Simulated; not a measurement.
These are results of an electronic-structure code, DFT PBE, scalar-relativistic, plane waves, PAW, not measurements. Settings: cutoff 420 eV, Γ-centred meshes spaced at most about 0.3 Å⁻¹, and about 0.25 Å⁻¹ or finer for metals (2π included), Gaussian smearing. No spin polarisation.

Temperature and zero-point effects are left out.

Problem. Which of these relaxed structures of Li₇Sb is the lowest in energy?
A.

```
Li Sb
1.0
     6.04659    0.00000    0.00000
    -3.02329    5.23650    0.00000
     0.00000    0.00000    4.74614
Li Sb
7 1
Cartesian
  -1.4879 2.6319 0.0000
  0.0000 5.2091 0.0000
  1.4879 2.6319 0.0000
  -1.5771 4.4015 2.3731
  0.0000 1.6700 2.3731
  1.5771 4.4015 2.3731
  3.0233 1.7455 2.3731
  0.0000 0.0000 0.0000
```

B.

```
Li Sb
1.0
     0.00000    4.22286    4.22286
     4.22286    0.00000    4.22286
     4.22286    4.22286    0.00000
Li Sb
7 1
Direct
  0.50000 0.00000 0.00000
  0.00000 0.50000 0.50000
  0.00000 0.50000 0.00000
  0.50000 0.00000 0.50000
  0.00000 0.00000 0.50000
  0.50000 0.50000 0.00000
  0.50000 0.50000 0.50000
  0.00000 0.00000 0.00000
```

Solution. A. The other, B, lies 47 meV/atom higher. Forms: A P-6m2; B Fm-3m. Counting Li atoms around Sb (those within 1.25 times the shortest such distance or 1.15 times the sum of covalent radii): A has Sb 12; B has Sb 12. Both come from invented guesses.

These runs have no spin–orbit coupling, which can matter for Sb. Cells relaxed within their symmetry can be saddle points. Some structure types and database cells were kept out of the candidates from the start, so a known form may be missing.
